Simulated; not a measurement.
The elements of this relaxed trial crystal are hidden behind letters.

```
lattice vectors (Å)
   3.8826    0.0000    0.0000
  -1.9413    3.3624    0.0000
   0.0000    0.0000   14.2516
fractional positions
X 0.0045 0.3390 0.1901
X 0.3333 0.6667 0.3230
X 0.6610 0.6655 0.1901
X 0.3345 0.9955 0.1901
X 0.6655 0.0045 0.8099
X 0.6667 0.3333 0.6770
X 0.9955 0.6610 0.8099
X 0.3390 0.3345 0.8099
X 0.3337 0.0005 0.9371
X 0.0005 0.6667 0.0629
X 0.3333 0.3337 0.0629
X 0.9995 0.3333 0.9371
X 0.6663 0.9995 0.0629
X 0.6667 0.6663 0.9371
Z 0.0000 0.0000 0.6099
Z 0.0000 0.0000 0.3901
```

Computed with an electronic-structure code, DFT PBE, scalar-relativistic, plane waves, PAW. Cutoff 420 eV, Γ-centred 12×12×4 mesh (16-atom cell), Gaussian smearing of 0.10 eV, no spin polarisation.

```
Space group                                 : P-3 (No. 147)
Conventional cell                           : a = 3.883 Å, c = 14.252 Å
Volume per atom                             : 11.63 Å³
Density                                     : 3.40 g/cm³
Formation energy                            : +0.06 eV/atom
Gap on the 12×12×4 mesh of the 16-atom cell : 0 eV (a metal)
```

Energies are uncorrected and count from the elements' standard states at the same level.

Task: X is an s-block element of period 2 and Z is a p-block element of period 5. Which elements are they?

Result: X = Be, Z = Te, so the formula is Be7Te. Density times volume gives a mean mass of 3.40 × 11.63/1.6605 = 23.8 u per atom, and this set has 23.8 u. Around Be on a site of symmetry 1 lie 10 Be at 2.21–2.28 Å; Be on a site of symmetry 3 is surrounded by 3 Be at 2.28 Å and 3 Te at 2.44 Å; around Te lie 3 Be at 2.44 Å; 1 more site not described. Other sets within the hints have nearly the same mass, so mass alone doesn't settle it; this one was computed.

These runs have no spin–orbit coupling, which can matter for Te. A later test with randomly moved atoms came back to the same energy, though modes that don't fit the test's cell weren't probed.

Time and hardware: 3 of the runs behind this (PBE cell relaxation; inputs of 16 atoms) needed 34 s to 3 min of wall time each, on one thread of Intel Xeon at 2.7 GHz. Launch command: `dft run input.yaml --threads 1 --pin off --max-ram 2560MiB --backend cpu --events-out ev --progress --plain --runs-dir out`. The hosts were shared, and the program was a development build.
